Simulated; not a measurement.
Computed with DFT PBE, scalar-relativistic, plane waves, PAW. All cells share a 420 eV cutoff and Γ-centred k meshes spaced at most about 0.3 Å⁻¹ (about 0.25 or finer for metals, 2π included). No spin polarisation.

Each guess is relaxed in cell and atoms at zero pressure, on a coarse mesh first where it starts far from rest and then on a converged one. The steps can't lower the symmetry of the start, but it can rise. Energies are static (0 K, no zero-point motion).

Two unrelaxed guesses for Zr₃H:

Guess 1.

```cif
data_structure
_symmetry_space_group_name_H-M 'Pm-3n'
_symmetry_Int_Tables_number 223
_cell_length_a 5.0693
_cell_length_b 5.0693
_cell_length_c 5.0693
_cell_angle_alpha 90.000
_cell_angle_beta 90.000
_cell_angle_gamma 90.000
_cell_volume 130.27
loop_
_atom_site_label
_atom_site_type_symbol
_atom_site_symmetry_multiplicity
_atom_site_Wyckoff_symbol
_atom_site_fract_x
_atom_site_fract_y
_atom_site_fract_z
_atom_site_occupancy
Zr1 Zr 6 c 0.25000 0.00000 0.50000 1
H1 H 2 a 0.00000 0.00000 0.00000 1
```

Guess 2.

```cif
data_structure
_symmetry_space_group_name_H-M 'P6_3/mmc'
_symmetry_Int_Tables_number 194
_cell_length_a 6.0435
_cell_length_b 6.0435
_cell_length_c 4.6665
_cell_angle_alpha 90.000
_cell_angle_beta 90.000
_cell_angle_gamma 120.000
_cell_volume 147.60
loop_
_atom_site_label
_atom_site_type_symbol
_atom_site_symmetry_multiplicity
_atom_site_Wyckoff_symbol
_atom_site_fract_x
_atom_site_fract_y
_atom_site_fract_z
_atom_site_occupancy
Zr1 Zr 6 h 0.16475 0.32950 0.25000 1
H1 H 2 d 0.33333 0.66667 0.75000 1
```

Task: Do they relax into the same structure? If not, which is lower?

Result: No. Guess 2 ends lower, by 0.36 eV/atom. Guess 1: Pm-3n at 16.3 Å³/atom → Pm-3n (A15 type) at 19.3 Å³/atom; Guess 2: P6_3/mmc at 18.5 Å³/atom → P6_3/mmc at 19.7 Å³/atom. Counting Zr atoms around H (those within 1.25 times the shortest such distance or 1.15 times the sum of covalent radii, 1.27 where that leaves under three; the shortest distance is added where it exceeds 1.18 times the sum of covalent radii), the end of guess 1 has H 12 from 3.0 Å and the end of guess 2 has H 6. End of guess 1. Conventional cell: a = 5.369 Å. Zr has 2 Zr at 2.68 Å, 4 H at 3.00 Å and 8 Zr at 3.29 Å; around H lie 12 Zr at 3.00 Å. End of guess 2. Conventional cell: a = 7.563 Å, c = 3.173 Å. Zr has 2 H at 2.34 Å and 8 Zr at 2.98–3.17 Å; H has 6 Zr at 2.34 Å.

Ends held by symmetry can be saddle points. Neither end is the lowest form computed: that has space group Cmc2_1 (No. 36) and lies 0.46 eV/atom below the better end. Even the lowest of the cells shown lies +0.31 eV/atom against the elements. With hydrogen, zero-point motion can shift such differences by 10 meV/atom or more. Some structure types and database cells were kept out of the candidates from the start, so a known form may be missing.
